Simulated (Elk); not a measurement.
Eigenvalues along a path: Zr (bcc type)

```
cell (Å)
  -1.8018 1.8018 1.8018
  1.8018 -1.8018 1.8018
  1.8018 1.8018 -1.8018
atom  nuclear charge  fractional position
  1  40.00  0.0000 0.0000 0.0000
```

The cell is a prototype at a set volume, not relaxed; it needn't be the stable phase.

Level of theory: DFT with PBE, scalar-relativistic, in Elk 11.2.3 (with local patches); a Γ-centred 15×15×15 k mesh, Fermi–Dirac smearing of 0.082 eV, R·Kmax = 7.5, lmax = 8, sphere radii Zr 2.60 bohr, no spin polarisation. all-electron APW+lo with Dirac cores.

Elk's basis wasn't converged run by run.

Path points, in fractions of the reciprocal vectors: Γ (0.000, 0.000, 0.000), H (0.500, -0.500, 0.500), N (0.000, 0.000, 0.500), P (0.250, 0.250, 0.250). The distance column jumps between branches of the path. Levels in eV from the Fermi level; bands 5 to 10, counted from the lowest band of the run. The gap is zero.

```
# k(1/Å) point b5 b6 b7 b8 b9 b10
0.000 Γ -5.35 1.14 1.14 1.14 3.62 3.62
0.174 - -5.18 1.11 1.11 1.22 3.34 3.70
0.349 - -4.70 1.05 1.05 1.46 2.60 3.95
0.523 - -3.96 1.05 1.05 1.66 1.84 4.29
0.697 - -3.09 0.68 1.17 1.17 2.36 4.54
0.872 - -2.26 -0.23 1.49 1.49 2.99 4.58
1.046 - -1.75 -1.02 2.02 2.02 3.69 4.61
1.220 - -1.74 -1.66 2.77 2.77 4.40 5.08
1.395 - -2.12 -2.05 3.74 3.74 5.04 6.01
1.569 - -2.41 -2.37 4.86 4.86 5.49 6.99
1.744 H -2.50 -2.50 5.65 5.65 5.65 7.44
1.920 - -2.40 -2.38 4.70 4.76 5.69 7.42
2.096 - -2.12 -2.00 3.29 3.39 5.78 7.31
2.272 - -1.84 -1.42 1.97 2.30 5.91 7.01
2.448 - -1.86 -0.65 0.86 1.97 6.06 6.43
2.624 - -2.23 0.04 0.25 2.43 5.61 6.22
2.800 - -2.61 -0.47 1.12 3.19 4.73 6.31
2.976 N -2.76 -0.65 1.58 3.58 4.26 6.34
3.153 - -2.76 -0.57 1.22 3.59 4.19 5.87
3.329 - -2.86 -0.38 0.62 3.49 3.99 4.79
3.505 - -3.28 -0.06 0.37 3.26 3.62 3.80
3.681 - -3.99 0.32 0.59 2.58 3.09 3.67
3.857 - -4.69 0.71 0.91 1.79 3.14 3.61
4.033 - -5.18 1.02 1.09 1.30 3.43 3.60
4.209 Γ -5.35 1.14 1.14 1.14 3.62 3.62
4.387 - -5.18 1.04 1.04 1.33 3.53 3.53
4.565 - -4.68 0.74 0.74 1.93 3.39 3.39
4.742 - -3.94 0.29 0.29 2.92 3.42 3.42
4.920 - -3.04 -0.16 -0.16 3.60 3.60 4.24
5.097 - -2.09 -0.51 -0.51 3.84 3.84 5.79
5.275 - -1.20 -0.69 -0.69 4.09 4.09 7.37
5.453 - -0.71 -0.71 -0.56 4.27 4.27 8.36
5.630 - -0.60 -0.60 -0.41 4.36 4.36 7.57
5.719 P -0.53 -0.53 -0.53 4.38 4.38 7.48
5.808 - -0.72 -0.44 -0.44 4.36 4.36 7.55
5.986 - -1.14 -0.32 -0.32 4.25 4.25 7.90
6.163 - -1.31 -0.33 -0.33 4.06 4.06 8.29
6.341 - -1.04 -0.57 -0.57 3.92 3.92 8.60
6.519 - -1.02 -1.02 -0.27 3.97 3.97 8.85
6.696 - -1.56 -1.56 0.97 4.28 4.28 8.99
6.874 - -2.05 -2.05 2.61 4.76 4.76 8.61
7.052 - -2.39 -2.39 4.42 5.33 5.33 7.85
7.229 H -2.50 -2.50 5.65 5.65 5.65 7.44
8.739 P -0.53 -0.53 -0.53 4.38 4.38 7.48
8.826 - -0.65 -0.60 -0.37 4.35 4.37 7.55
9.001 - -1.10 -0.78 0.06 4.19 4.35 8.09
9.175 - -1.79 -0.78 0.59 3.94 4.32 7.91
9.349 - -2.38 -0.71 1.14 3.73 4.30 7.00
9.524 - -2.71 -0.65 1.52 3.60 4.27 6.42
9.611 N -2.76 -0.65 1.58 3.58 4.26 6.34
```

Run time: the Elk run behind this took 17 s on one thread of Intel Xeon Platinum 8259CL (Skylake/Cascade Lake). Launch command: `OMP_NUM_THREADS=1 elk`. The host was shared, so the time is rough.
